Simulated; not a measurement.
Method: DFT PBE, scalar-relativistic, plane waves, PAW. Settings: cutoff 420 eV, Γ-centred meshes spaced at most about 0.3 Å⁻¹, and about 0.25 Å⁻¹ or finer for metals (2π included), Gaussian smearing. No spin polarisation.

Temperature and zero-point effects are left out.

Question: Which of these relaxed structures of Na₂Ta₂AlSi is the lowest in energy?
A.

```
Na Ta Al Si
1.0
     3.53948    0.00000    0.00000
     0.00000    3.53948    0.00000
     0.00000    0.00000   11.31828
Na Ta Al Si
2 2 1 1
Direct
  0.50000 0.00000 0.75543
  0.00000 0.50000 0.24457
  0.50000 0.00000 0.45631
  0.00000 0.50000 0.54369
  0.50000 0.50000 0.00000
  0.00000 0.00000 0.00000
```

B.

```
Na Ta Al Si
1.0
     3.41362    0.00000    0.00000
     0.00000    3.41362    0.00000
     0.00000    0.00000   11.46461
Na Ta Al Si
2 2 1 1
Direct
  0.00000 0.00000 0.13798
  0.50000 0.50000 0.87267
  0.00000 0.00000 0.42569
  0.50000 0.50000 0.56081
  0.00000 0.00000 0.67620
  0.50000 0.50000 0.32664
```

C.

```
Na Ta Al Si
1.0
     4.48601    0.00000    0.00000
    -2.24300    3.88500    0.00000
     0.00000    0.00000    6.96502
Na Ta Al Si
2 2 1 1
Direct
  0.33333 0.66667 0.84895
  0.66667 0.33333 0.15105
  0.33333 0.66667 0.40691
  0.66667 0.33333 0.59309
  0.00000 0.00000 0.00000
  0.00000 0.00000 0.50000
```

D.

```
Na Ta Al Si
1.0
     3.63521    0.00000    0.00000
     0.00000    3.63521    0.00000
     0.00000    0.00000    8.37876
Na Ta Al Si
2 2 1 1
Direct
  0.50000 0.00000 0.99129
  0.00000 0.50000 0.99129
  0.50000 0.50000 0.60620
  0.00000 0.00000 0.41033
  0.50000 0.50000 0.28464
  0.00000 0.00000 0.71626
```

Answer: B. The next of these, D, lies 247 meV/atom higher. Forms: B P4mm; D P4mm; C P-3m1; A P-4m2. Counting Al, Na or Ta atoms around Si (for each partner element, those within 1.25 times its shortest distance or 1.15 times the sum of covalent radii, where it is the nearest in units of that sum or under 1.3; a plus sign parts groups by distance over the sum of covalent radii): B has Si 5+4; D has Si 9; C has Si 6+6; A has Si 8. Origin: A, C and D, invented; B, invented, then shaken at random and relaxed again.

For metals, differences of a few meV/atom aren't resolved. These runs have no spin–orbit coupling, which can matter for Ta. Cells relaxed within their symmetry can be saddle points. Some types were kept out of the candidates beforehand, so the set may lack a known form.
